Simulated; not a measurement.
Method: DFT PBE, scalar-relativistic, plane waves, PAW. All cells share a 420 eV cutoff and Γ-centred k meshes spaced at most about 0.3 Å⁻¹ (about 0.25 or finer for metals, 2π included). No spin polarisation.

Temperature and zero-point effects are left out.

Two forms of HfZrS₃ were relaxed alike.

A.

Space group P4/mmm (No. 123). a = 5.113 Å, b = 5.113 Å, c = 4.898 Å, α = 90.00°, β = 90.00°, γ = 90.00°
| atom | site | symmetry | x | y | z |
| --- | --- | --- | --- | --- | --- |
| Zr | 1b | 4/mmm | 0.0000 | 0.0000 | 0.5000 |
| Hf | 1d | 4/mmm | 0.5000 | 0.5000 | 0.5000 |
| S | 2e | mmm. | 0.0000 | 0.5000 | 0.5000 |
| S | 1a | 4/mmm | 0.0000 | 0.0000 | 0.0000 |

B.

Space group R3m:H (No. 160). a = 6.965 Å, b = 6.965 Å, c = 9.656 Å, α = 90.00°, β = 90.00°, γ = 120.00°
```csv
atom,site,symmetry,x,y,z
Zr,3a,3m,0.3333,0.6667,0.2239
Hf,3a,3m,0.3333,0.6667,0.5235
S,9b,.m,0.4990,0.9979,0.0546
```

**Question.** Which would you expect to be lower, and how large is the difference?

**Answer.** B is lower, by 88 meV/atom. A has space group P4/mmm (No. 123), 25.6 Å³/atom and no gap on its mesh; B has space group R3m (No. 160), 27.0 Å³/atom and no gap. Counting S atoms around Hf and Zr (those within 1.25 times the shortest such distance or 1.15 times the sum of covalent radii), A has Hf 4, Zr 6 and B has Hf 3, Zr 6. The lower one is the more open, so pressure narrows the difference. Both come from invented guesses.

These runs have no spin–orbit coupling, which can matter for Hf. Cells relaxed within their symmetry can be saddle points.
